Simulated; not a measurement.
Method: DFT PBE, scalar-relativistic, plane waves, PAW. Settings: cutoff 420 eV, Γ-centred meshes spaced at most about 0.3 Å⁻¹, and about 0.25 Å⁻¹ or finer for metals (2π included), Gaussian smearing. No spin polarisation.

These are static total energies at zero pressure.

Task: Order these relaxed structures of Zn3GeN by energy, lowest first, with the energy over the lowest of them.
A.

```
Zn Ge N
1.0
     4.18938    0.00000    0.00000
     0.00000    4.18938    0.00000
     0.00000    0.00000    4.18938
Zn Ge N
3 1 1
Direct
  0.50000 0.50000 0.00000
  0.50000 0.00000 0.50000
  0.00000 0.50000 0.50000
  0.00000 0.00000 0.00000
  0.50000 0.50000 0.50000
```

B.

```
Zn Ge N
1.0
     3.67633    0.00000    0.00000
     0.00000    3.67633    0.00000
     0.00000    0.00000    5.89881
Zn Ge N
3 1 1
Direct
  0.00000 0.50000 0.49621
  0.50000 0.50000 0.98421
  0.50000 0.00000 0.49621
  0.00000 0.00000 0.14589
  0.50000 0.50000 0.65007
```

Result: B (0 meV/atom), A (206 meV/atom). Forms: B P4mm; A antiperovskite type, Pm-3m. Counting Ge or N atoms around Zn (for each partner element, those within 1.25 times its shortest distance or 1.15 times the sum of covalent radii, where it is the nearest in units of that sum or under 1.3; a slash parts the counts of unlike sites): B has Zn 4/5; A has Zn 6. Both come from invented guesses. Even the lowest of the cells shown lies +0.20 eV/atom against the elements.

Cells relaxed within their symmetry can be saddle points. Some candidate types were left out of the draw beforehand, so a known form may be missing.
